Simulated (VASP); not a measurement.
Write the native input for VASP 6.6.1 that does the following.

```yaml
Task: relaxation of cell and atoms
Functional: PBE
Potentials_or_basis: VASP PAW PBE potentials, release 64 (Mg, Se)
Cutoff: 520 eV
k_mesh: 5 × 5 × 3
Occupations: gaussian, width 0.15 eV
Spin: no spin polarisation
Further_INCAR_settings: PREC = Normal; ALGO = Fast; EDIFF = 0.0001; IBRION = 2; EDIFFG = -0.08; NSW = 24; ISIF = 3
```

The structure of MgSe lies in POSCAR:

```
MgSe
1.0
    2.8718869700      0.0000000000      0.0000000000
    0.0000000000      3.2663156900      0.0000000000
    0.0000000000      0.0000000000      4.9801573600
Mg Se
1 1
Direct
    0.0000000000      0.5000000000      0.5000000000
    0.5000000000      0.5000000000      0.0000000000
```

The cell was built by a generator and needn't be a form met in nature.

The input as run:

INCAR

```
SYSTEM = MgSe
  PREC = Normal
  ENCUT = 520
  EDIFF = 1E-4
  ISMEAR = 0
  SIGMA = 0.15
  LREAL = .False.
  LASPH = .True.
  NELM = 60
  ALGO = Fast
  ISIF = 3
  LWAVE = .False.
  LCHARG = .False.
  GGA = PE
  IBRION = 2
  NSW = 24
  EDIFFG = -0.08
```

KPOINTS

```
regular mesh
0
Gamma
  5 5 3
  0 0 0
```

Potentials or basis: VASP PAW PBE potentials, release 64 (Mg, Se).

Launch:

```console
$ cat potpaw_PBE.64/Mg/POTCAR potpaw_PBE.64/Se/POTCAR > POTCAR
$ mpirun -np 1 vasp_std > vasp.out
```

Results of the run:

```yaml
Relaxed_volume: 27.09 Å³/atom
Relaxed_cell: a = 4.674 Å, b = 4.115 Å, c = 2.817 Å, α = 90.00°, β = 90.00°, γ = 90.00°
Space_group_after_relaxing_to_0.05_Å: Pmmm (No. 47)
Energy_gained_by_relaxing: 403.8 meV/atom
Ionic_steps: 11
Pressure_after_relaxing: 0.2 GPa
Band_gap_on_the_k_mesh: none (metal or under the smearing width)
```

Caveat: the k mesh is coarse (spacing up to 0.44 Å⁻¹), so the values aren't converged; the volume moved by over 15 % at a fixed basis, so the end points are rough.

It took 38 s on 1 thread of Intel(R) Xeon(R) Platinum 8559C (Emerald Rapids), with other jobs on the host, peak memory 0.12 GiB.
